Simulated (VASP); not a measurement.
VASP 6.6.1 run: MgTe

INCAR

```
LREAL = .FALSE.
EDIFF = 1E-7
PREC = Accurate
ENCUT = 600
SIGMA = 0.02
ISMEAR = -1
LCHARG = .FALSE.
NSW = 40
ISIF = 3
LWAVE = .FALSE.
IBRION = 2
NELM = 120
EDIFFG = 1E-5
GGA = PE
LASPH = .TRUE.
NBANDS = 11
```

KPOINTS

```
KPOINTS created by Atomic Simulation Environment
0
Gamma
8 8 8
0 0 0
```

POSCAR

```
Mg Te
 1.0000000000000000
     0.0000000000000000    2.9092229999999999    2.9092229999999999
     2.9092229999999999    0.0000000000000000    2.9092229999999999
     2.9092229999999999    2.9092229999999999    0.0000000000000000
 Mg  Te
   1   1
Cartesian
  0.0000000000000000  0.0000000000000000  0.0000000000000000
  2.9092229999999999  2.9092229999999999  2.9092229999999999
```

The recommended PBE PAW datasets give the neutral cell 8 valence electrons.

Command

```
mpirun -np 1 vasp_std
```

OSZICAR

```
N       E                     dE             d eps       ncg     rms          rms(c)
DAV:   1     0.229188024040E+02    0.22919E+02   -0.33615E+03   638   0.632E+02
DAV:   2    -0.496498019292E+01   -0.27884E+02   -0.26844E+02   805   0.897E+01
DAV:   3    -0.639220735014E+01   -0.14272E+01   -0.14239E+01   807   0.209E+01
DAV:   4    -0.640628385920E+01   -0.14077E-01   -0.14076E-01   752   0.244E+00
DAV:   5    -0.640652390821E+01   -0.24005E-03   -0.24005E-03   763   0.317E-01    0.349E+00
DAV:   6    -0.625831347930E+01    0.14821E+00   -0.20297E-01   683   0.166E+00    0.233E+00
DAV:   7    -0.622425126279E+01    0.34062E-01   -0.16759E-01   689   0.158E+00    0.892E-01
DAV:   8    -0.622380024764E+01    0.45102E-03   -0.77162E-03   704   0.438E-01    0.190E-01
DAV:   9    -0.622382820008E+01   -0.27952E-04   -0.20543E-04   767   0.908E-02    0.713E-02
DAV:  10    -0.622383189500E+01   -0.36949E-05   -0.14314E-05   728   0.206E-02    0.142E-02
...
       N       E                     dE             d eps       ncg     rms          rms(c)
DAV:   1    -0.627990276015E+01   -0.75744E-02   -0.10147E-01   674   0.120E+00    0.353E-01
DAV:   2    -0.627536374197E+01    0.45390E-02   -0.86980E-03   653   0.403E-01    0.185E-01
DAV:   3    -0.627430544393E+01    0.10583E-02   -0.45366E-03   680   0.243E-01    0.812E-02
DAV:   4    -0.627429145006E+01    0.13994E-04   -0.10781E-04   680   0.619E-02    0.838E-02
DAV:   5    -0.627427369941E+01    0.17751E-04   -0.17843E-05   659   0.215E-02    0.175E-02
DAV:   6    -0.627427347190E+01    0.22751E-06   -0.18195E-06   710   0.605E-03    0.101E-02
DAV:   7    -0.627427383886E+01   -0.36695E-06   -0.58951E-08   354   0.154E-03    0.289E-03
DAV:   8    -0.627427375175E+01    0.87105E-07   -0.45289E-09   319   0.453E-04
   3 F= -.62742738E+01 E0= -.62742737E+01  d E =-.504414E-01
```

From OUTCAR

```
k-points           NKPTS =     29   k-points in BZ     NKDIM =     29   number of bands    NBANDS=     11

   NELECT =       8.0000    total number of electrons

   dimension x,y,z NGX =    36 NGY =   36 NGZ =   36
   dimension x,y,z NGXF=    72 NGYF=   72 NGZF=   72

  energy-cutoff  :      600.00
  volume of cell :       53.25
      direct lattice vectors                 reciprocal lattice vectors
     0.000000000  2.986032101  2.986032101    -0.167446291  0.167446291  0.167446291
     2.986032101 -0.000000000  2.986032101     0.167446291 -0.167446291  0.167446291
     2.986032101  2.986032101 -0.000000000     0.167446291  0.167446291 -0.167446291

 k-points in reciprocal lattice and weights: KPOINTS created by Atomic Simulation Env
   0.00000000  0.00000000  0.00000000       0.002
   0.12500000  0.00000000  0.00000000       0.016
   0.25000000  0.00000000  0.00000000       0.016
   0.37500000  0.00000000  0.00000000       0.016
   0.50000000  0.00000000  0.00000000       0.008
   0.12500000  0.12500000  0.00000000       0.012
   0.25000000  0.12500000  0.00000000       0.047
   0.37500000  0.12500000  0.00000000       0.047
   ...

 E-fermi :   4.6555

 k-point     1 :       0.0000    0.0000    0.0000
  band No.  band energies     occupation
      1      -6.9130      2.00000
      2       4.4335      1.99997
      3       4.4335      1.99997
      4       4.4335      1.99997
      5       6.5351      0.00000
      6      10.4450      0.00000
      7      10.4450      0.00000
      8      10.4450      0.00000
      9      12.6342      0.00000
     10      12.6342      0.00000
     11      12.7239      0.00000

 k-point     2 :       0.1250    0.0000    0.0000
  band No.  band energies     occupation
      1      -6.7868      2.00000
      2       3.2270      2.00000
      3       4.3457      2.00000
      4       4.3457      2.00000
      5       7.4308      0.00000
      6      10.2641      0.00000
      7      10.5920      0.00000
      8      10.5920      0.00000
      9      11.3745      0.00000
     10      11.3745      0.00000
     11      12.3345      0.00000

 k-point     3 :       0.2500    0.0000    0.0000
  band No.  band energies     occupation
      1      -6.4435      2.00000
      2       1.5137      2.00000
      3       4.1583      2.00000
      4       4.1583      2.00000
      5       7.8393      0.00000
      6       9.7911      0.00000
      7       9.7911      0.00000
      8      10.8421      0.00000
      9      11.8917      0.00000
     10      12.1235      0.00000
     11      12.1235      0.00000

 k-point     4 :       0.3750    0.0000    0.0000
  band No.  band energies     occupation
      1      -6.0203      2.00000
      2       0.1826      2.00000
      3       3.9978      2.00000
      4       3.9978      2.00000
      5       7.6860      0.00000
      6       9.1059      0.00000
      7       9.1059      0.00000
      8      10.6506      0.00000
      9      13.3223      0.00000
     10      13.7482      0.00000
     11      13.7482      0.00000

 k-point     5 :       0.5000    0.0000    0.0000
  band No.  band energies     occupation
      1      -5.8082      2.00000
      2      -0.3426      2.00000
      3       3.9375      2.00000
      4       3.9375      2.00000
      5       7.6047      0.00000
      6       8.8696      0.00000
      7       8.8696      0.00000
      8      10.4520      0.00000
      9      14.6412      0.00000
     10      15.5303      0.00000
     11      15.5303      0.00000

 ...

  Total        0.0048155      0.0048155      0.0048155     -0.0000000     -0.0000000      0.0000000
  in kB        0.1448894      0.1448894      0.1448894     -0.0000000     -0.0000000      0.0000000
  external PRESSURE =       0.1448894 kB  Pullay stress =       0.0000000 kB

 POSITION                                       TOTAL-FORCE (eV/Angst)
 -----------------------------------------------------------------------------------
      0.00000      0.00000      0.00000        -0.000000      0.000000      0.000000
      2.98603      2.98603      2.98603         0.000000     -0.000000     -0.000000
 -----------------------------------------------------------------------------------
    total drift:                                0.000000      0.000000      0.000000

  FREE ENERGIE OF THE ION-ELECTRON SYSTEM (eV)
  ---------------------------------------------------
  free  energy   TOTEN  =        -6.2742737518 eV

  energy  without entropy=       -6.2742735508  energy(sigma->0) =       -6.27427365
```

```json
{"ionic step": "1", "ΔE (meV/atom)": "0.0", "volume (Å³)": "49.24", "largest force (eV/Å)": "0.000", "pressure (GPa)": "4.31", "electronic steps": "13"}
{"ionic step": "2", "ΔE (meV/atom)": "-24.2", "volume (Å³)": "54.12", "largest force (eV/Å)": "0.000", "pressure (GPa)": "-0.71", "electronic steps": "10"}
{"ionic step": "3", "ΔE (meV/atom)": "-25.2", "volume (Å³)": "53.25", "largest force (eV/Å)": "0.000", "pressure (GPa)": "0.01", "electronic steps": "8"}
```

It converged. Results: relaxed cell vector lengths 4.223, 4.223, 4.223 Å; relaxed cell volume 53.25 Å³.

On sound settings the PBE relaxation ends at 53.25 Å³.

The run took about 46 s on one core of a shared host (Intel Xeon Platinum 8488C) and held 0.22 GiB at most.
